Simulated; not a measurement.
## Electron–phonon coupling and T_c of YAu — the program, plane waves and PAW

Space group Pm-3m (No. 221), 2 atoms in the cell of the first input below: a = 3.607 Å, b = 3.607 Å, c = 3.607 Å, α = 90.00°, β = 90.00°, γ = 90.00°.

The cell was built from a prototype of a structure type listed for this compound, relaxed without spin–orbit coupling to zero pressure (pressure 0.0 GPa with this functional, without spin–orbit coupling). Functional: PBE.

Input:

```yaml
crystal:
  lattice:
    - [3.6073596516, 0.0, 0.0]
    - [0.0, 3.6073596516, 0.0]
    - [0.0, 0.0, 3.6073596516]
  atoms:
    - { symbol: "Y", position: [0.0, 0.0, 0.0] }
    - { symbol: Au, position: [0.5, 0.5, 0.5] }
basis:
  ecutwfc: 420
  ecutrho_ratio: 4
kpoints:
  mp_grid: { grid: [10, 10, 10] }
hamiltonian:
  xc: pbe
scf:
  occupations: { method: methfessel_paxton, width: 0.2 }
output: {}
phonons:
  supercell: [2, 2, 2]
  qpath:
    path:
      - [[0.0, 0.0, 0.0], [0.0, 0.5, 0.0], [0.5, 0.5, 0.0], [0.0, 0.0, 0.0], [0.5, 0.5, 0.5], [0.0, 0.5, 0.0]]
      - [[0.5, 0.5, 0.5], [0.5, 0.5, 0.0]]
    npoints: 6
  electrical_resistivity: { mesh: [20, 20, 20], temperatures: [50, 100, 200, 300, 500] }
  superconductivity: { mesh: [20, 20, 20], eliashberg_equations: false }
```

```bash
dft run input.yaml --threads 8 --pin off --max-ram 15360MiB --backend cpu --events-out ev --progress --plain --runs-dir out
```

Time: 53 s on 8 threads of Arm Neoverse V2, on a shared host, peak memory 2.6 GiB.

On the finest mesh λ = 0.4790, ω_log = 6.421 meV, N(E_F) = 0.531 states per eV, spin and cell. λ by mesh: 20×20×20 0.479, 10×10×10 0.496, 5×5×5 0.391. ω_log by mesh: 6.42, 6.33, 6.68 meV.

Task: What T_c does McMillan's formula in the Allen–Dynes form give for μ* = 0.10?

Result: T_c = (ω_log/1.2) exp[−1.04(1+λ)/(λ − μ*(1+0.62λ))] = (74.51 K/1.2) × exp(−1.5382/0.3493) = 0.76 K. λ still moved by 4 % between the two finest meshes, so T_c isn't settled to the digits shown. By mesh, finest first, the same formula gives 0.76, 0.87, 0.28 K.

| μ* | McMillan (K) | Allen–Dynes with strong-coupling factors (K) |
| --- | --- | --- |
| 0.08 | 1.03 | 1.06 |
| 0.10 | 0.76 | 0.78 |
| 0.12 | 0.53 | 0.54 |
| 0.13 | 0.44 | 0.45 |
| 0.14 | 0.35 | 0.36 |
| 0.16 | 0.22 | 0.22 |
| 0.20 | 0.06 | 0.06 |

Caveats: no spin-orbit coupling, which matters for these elements; small supercell, couplings not converged in it; with so small a supercell and a typed μ*, T_c can miss a measured one by a factor of two or more; λ is not converged in the mesh, and T_c depends on it steeply.

The numbers describe YAu as a weak-coupling phonon superconductor, with T_c = 0.76 K at μ* = 0.10. The low ω_log limits the temperature scale, as expected for a heavy-atom metal. Heavy masses alone do not strengthen the coupling, because in the harmonic picture λ depends on force constants, not on mass. The modest λ probably reflects a limited density of states at the Fermi level: the Au 5d shell is essentially filled and lies deeper, leaving mainly Y 4d and sp states to take part in pairing.

With λ this small, Coulomb repulsion cancels a sizeable part of the attraction, and T_c falls from 1.03 to 0.06 K over the tabulated μ* range. The strong-coupling factors hardly matter, as expected in this regime. Across the meshes T_c follows λ rather than ω_log: the coarsest mesh has the highest ω_log but the lowest T_c. The calculation supports weak phonon-mediated pairing, but the averaged λ doesn't show which modes or Fermi-surface sheets carry it.
